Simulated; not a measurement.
# Sr2I: competing structures

Method: DFT PBE, scalar-relativistic, plane waves, PAW. Settings: cutoff 420 eV, Γ-centred meshes spaced at most about 0.3 Å⁻¹, and about 0.25 Å⁻¹ or finer for metals (2π included), Gaussian smearing. No spin polarisation.

Energies over the elements count from the elements' standard structures at the same level, with no fitted energy shifts.

All energies are static (0 K, no zero-point motion). The comparison covers the computed candidates alone. These runs have no spin–orbit coupling, which can matter for I. In P-3m1, Fm-3m, P6/mmm an odd number of electrons in the primitive cell allows no gap without spin; a larger cell or a magnetic state could open one. A magnetic state wasn't ruled out in cells without spin, among them P-3m1, Pnnm, Fm-3m, P6/mmm. The reference form of I is held partly by dispersion forces, which this level lacks.

Invented guesses were relaxed alike, and ends that match in structure were merged. ΔE counts from the first row. Coordination counts I atoms around Sr (those within 1.25 times the shortest such distance or 1.15 times the sum of covalent radii; the shortest distance is added where it is long for a bond). The ends were matched against large subsets of the Crystallography Open Database and the Materials Project, so a missing match doesn't prove that a structure is unreported.

```
#                          reached from                  type and space group  atoms  Å³/atom     coordination  ΔE (meV/atom)  gap on mesh (eV)  in databases
1  close-packed metal layers stacked AB  anti-cadmium iodide, P-3m1 (No. 164)      3     45.8             Sr 3              0              0.00      no match
2                anti-CaCl2 type (Pnnm)             anti-CaCl2, Pnnm (No. 58)      6     48.5             Sr 3            146              0.00      no match
3            anti-fluorite type (Fm-3m)        anti-fluorite, Fm-3m (No. 225)      3     48.3             Sr 4            418              0.00      no match
4                    AlB2 type (P6/mmm)                      P6/mmm (No. 191)      3     51.8  Sr 6 from 4.3 Å            580              0.00      no match
```

The lowest: Space group P-3m1 (No. 164), trigonal, a = 4.335 Å, c = 8.447 Å. Around Sr lie 3 I at 3.57 Å and 9 Sr at 4.19–4.33 Å; I has 6 Sr at 3.57 Å and 6 I at 4.33 Å. Its energy over the elements is −0.78 eV/atom. A negative formation energy is needed for stability but isn't enough: competing phases decide. An observed structure of this formula, if there is one, may be missing.

```
Sr I
1.0
     4.33498    0.00000    0.00000
    -2.16749    3.75420    0.00000
     0.00000    0.00000    8.44724
Sr I
2 1
Direct
  0.33333 0.66667 0.80136
  0.66667 0.33333 0.19864
  0.00000 0.00000 0.50000
```

The second: Space group Pnnm (No. 58), orthorhombic, a = 7.571 Å, b = 8.999 Å, c = 4.273 Å. Around Sr lie 3 I at 3.35–3.49 Å and 3 Sr at 4.16–4.27 Å; I has 6 Sr at 3.35–3.49 Å and 2 I at 4.27 Å. Counting I atoms around Sr, the first and the second both have Sr 3. Shaken at random and relaxed again, row 1 came back. Cells without such a test can be saddle points. Some candidate types were left out of the draw beforehand, so a known form may be missing.
